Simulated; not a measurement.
KRb₂ScF₆ — ⁴¹K NMR of the central transition

Cell: a diffraction structure from the COD, its atoms then relaxed with PBE in this cell.

Space group P2_1/c (No. 14); a = 6.3630, b = 6.3490, c = 11.0074 Å, β = 125.21°.

| site | Wyckoff | site symmetry | x | y | z |
| --- | --- | --- | --- | --- | --- |
| K | 2d | -1 | 0.5000 | 0.0000 | 0.5000 |
| Rb | 4e | 1 | 0.7550 | 0.9692 | 0.2503 |
| Sc | 2a | -1 | 0.0000 | 0.0000 | 0.0000 |
| F9 | 4e | 1 | 0.2875 | 0.0168 | 0.2199 |
| F13 | 4e | 1 | 0.7782 | 0.1843 | 0.0340 |
| F17 | 4e | 1 | 0.1427 | 0.2593 | 0.9635 |

One atom of each set is listed.

Computed with an electronic-structure code: DFT, r2SCAN, plane waves and PAW, scalar-relativistic, 500 eV cutoff, Γ-centred 4×3×3 k-points, Fermi–Dirac smearing 0.02 eV.

⁴¹K has I = 3/2 and Q = 73.40 mb (Pyykkö 2018); at 28.2 T its Larmor frequency is ν₀ = 30.8 MHz. Only the quadrupole interaction is simulated: positions count from each site's isotropic chemical shift, and J coupling is left out, as are shift anisotropy and dipolar coupling, which fast spinning averages.

Problem. What does the ⁴¹K spectrum (fast magic-angle spinning) show for each site?

Solution. 

| site | first shell | C_Q (MHz) | η | P_Q (MHz) | δ_QIS (ppm) | breadth (kHz) |
| --- | --- | --- | --- | --- | --- | --- |
| K | 6 F at 2.55–2.57 Å | 0.646 | 0.65 | 0.690 | -12.6 | 0.892 |

δ_QIS = −(ν_Q²/30ν₀²)[I(I+1) − 3/4](1 + η²/3) × 10⁶ ppm with ν_Q = 3|C_Q|/[2I(2I−1)]; it falls as 1/B₀² in ppm, and the breadth as 1/B₀ in kHz.

The run behind this (20 atoms in its input) took 1.8 min of wall time on one thread of Arm Neoverse V2, with a peak memory of 1.6 GiB. Command: `dft run input.yaml --threads 1 --pin off --max-ram 3072MiB --backend cpu --events-out ev --progress --plain --runs-dir out`. The host was shared with other jobs. The program was a development build.
